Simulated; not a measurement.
BeBr2 in the fluorite structure, relaxed with r2SCAN: the symmetry is Fm-3m (No. 225, cubic); conventional cell a = 6.477 Å, 22.64 Å³ an atom. Be has 8 Br at 2.80 Å; Br has 4 Be at 2.80 Å. One-shot G0W0@PBE in a PAW code on a 4×4×4 mesh (contour deformation, no spin-orbit coupling), from a PBE gap of 0.234 eV over the mesh points (the G0W0 gap is indirect on the mesh); the number N of bands summed and the screening cutoff rise together. Note: simulated data, non-magnetic, for a generated structure that need not be the stable one.

| N | cutoff (eV) | 1000/N | G0W0 gap (eV) |
| --- | --- | --- | --- |
| 162 | 100 | 6.173 | 1.046 |
| 380 | 180 | 2.632 | 1.238 |

**Question.** Lay a straight line in 1000/N through these rows.

**Answer.** The slope is -0.0542 eV per unit of 1000/N and the intercept 1.381 eV.

**Question.** Predict the gap at N = 730 (260 eV).

**Answer.** 1.381 + (-0.0542) × 1.370 = 1.307 eV; the run gives 1.301 eV, -0.006 eV from the line.

**Question.** With that run's result added, what limit do the last two rows suggest?

**Answer.** Their slope is (1.301 − 1.238)/(1.370 − 2.632) = -0.0499, which meets 1/N = 0 at 1.37 eV, against 1.381 eV from the first line. The two lines nearly agree; the k mesh isn't extrapolated.

The runs are scalar-relativistic, without spin-orbit coupling.

Cost: 3 timed runs behind this (inputs of 3 atoms) took 3.6 to 7.5 s of wall time each, on one NVIDIA H100 GPU, with 2 threads of AMD EPYC 7R13 (Zen 3). The hosts were shared with other jobs. The program was a development build.
